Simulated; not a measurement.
Theory: DFT PBE, scalar-relativistic, plane waves, PAW. All cells share a 420 eV cutoff and Γ-centred k meshes spaced at most about 0.3 Å⁻¹ (about 0.25 or finer for metals, 2π included). No spin polarisation.

All energies are static (0 K, no zero-point motion).

Two forms of Zr2TiB2 were relaxed alike.

1.

Space group P-3m1 (No. 164). a = 4.123 Å, b = 4.123 Å, c = 5.124 Å, α = 90.00°, β = 90.00°, γ = 120.00°
```csv
atom,site,symmetry,x,y,z
Zr,2d,3m.,0.3333,0.6667,0.3010
Ti,1a,-3m.,0.0000,0.0000,0.0000
B,2d,3m.,0.3333,0.6667,0.7980
```

2.

Space group P-6m2 (No. 187). a = 3.155 Å, b = 3.155 Å, c = 8.539 Å, α = 90.00°, β = 90.00°, γ = 120.00°
```json
{"atom": "Zr", "site": "2g", "symmetry": "3m.", "x": "0.0000", "y": "0.0000", "z": "0.7939"}
{"atom": "Ti", "site": "1f", "symmetry": "-6m2", "x": "0.6667", "y": "0.3333", "z": "0.5000"}
{"atom": "B", "site": "1c", "symmetry": "-6m2", "x": "0.3333", "y": "0.6667", "z": "0.0000"}
{"atom": "B", "site": "1e", "symmetry": "-6m2", "x": "0.6667", "y": "0.3333", "z": "0.0000"}
```

Question: Which form is favoured at zero pressure, and by what margin per atom?

Answer: Cell 2 is lower, by 0.32 eV/atom. Cell 1 has space group P-3m1 (No. 164), 15.1 Å³/atom and no gap on its mesh; cell 2 has space group P-6m2 (No. 187), 14.7 Å³/atom and no gap. Counting B atoms around Ti and Zr (those within 1.25 times the shortest such distance or 1.15 times the sum of covalent radii; a plus sign parts nearer from farther groups; the shortest distance is added where it is long for a bond), cell 1 has Zr 5, Ti 6 and cell 2 has Zr 6, Ti 8+12 from 4.3 Å. Cell 2 holds B–B nets (shortest 1.82 Å); in cell 1 the shortest B–B distance is 3.15 Å. Origin: cell 1, invented; cell 2, invented, then shaken at random and relaxed again.

Cells relaxed within their symmetry can be saddle points.
